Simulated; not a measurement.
Computed with DFT PBE, scalar-relativistic, plane waves, PAW. All cells share a 420 eV cutoff and Γ-centred k meshes spaced at most about 0.3 Å⁻¹ (about 0.25 or finer for metals, 2π included). No spin polarisation.

Temperature and zero-point effects are left out.

Two relaxed structures of GaC:

1.

```xyz
6
Lattice="3.1626 0.0000 0.0000 -1.5813 2.7389 0.0000 0.0000 0.0000 9.7664" Properties=species:S:1:pos:R:3 pbc="T T T"
Ga    0.0000    0.0000    0.0000
Ga    0.0000    0.0000    3.7042
Ga    0.0000    0.0000    6.0622
C     0.0000    0.0000    1.8111
C     1.5813    0.9130    4.8832
C     0.0000    0.0000    7.9553
```

2.

```xyz
2
Lattice="0.0000 2.1981 2.1981 2.1981 0.0000 2.1981 2.1981 2.1981 0.0000" Properties=species:S:1:pos:R:3 pbc="T T T"
Ga    2.1981    2.1981    2.1981
C     0.0000    0.0000    0.0000
```

Question: Which form is favoured at zero pressure, and by what margin per atom?

Answer: Cell 2 is lower, by 0.45 eV/atom. Cell 1 has space group P-6m2 (No. 187), 14.1 Å³/atom and no gap on its mesh; cell 2 has the rock salt type, space group Fm-3m (No. 225), 10.6 Å³/atom and no gap. Counting C atoms around Ga (those within 1.25 times the shortest such distance or 1.15 times the sum of covalent radii, 1.27 where that leaves under three; a plus sign parts nearer from farther groups; a slash parts the counts of unlike sites), cell 1 has Ga 2/1+3 and cell 2 has Ga 6. The denser one is the lower, and pressure would at first widen the difference. Even the lower one lies +1.22 eV/atom against the reference forms of the elements (uncorrected), so neither is stable at this level. Both come from invented guesses. The lowest form computed isn't among them: it has the wurtzite type, space group P6_3mc (No. 186), 12.9 Å³/atom and lies 224 meV/atom below the best shown.

In P-6m2, Fm-3m an odd number of electrons in the primitive cell allows no gap without spin; a larger cell or a magnetic state could open one. Cells relaxed within their symmetry can be saddle points. Some structure types and database cells were kept out of the candidates from the start, so a known form may be missing.
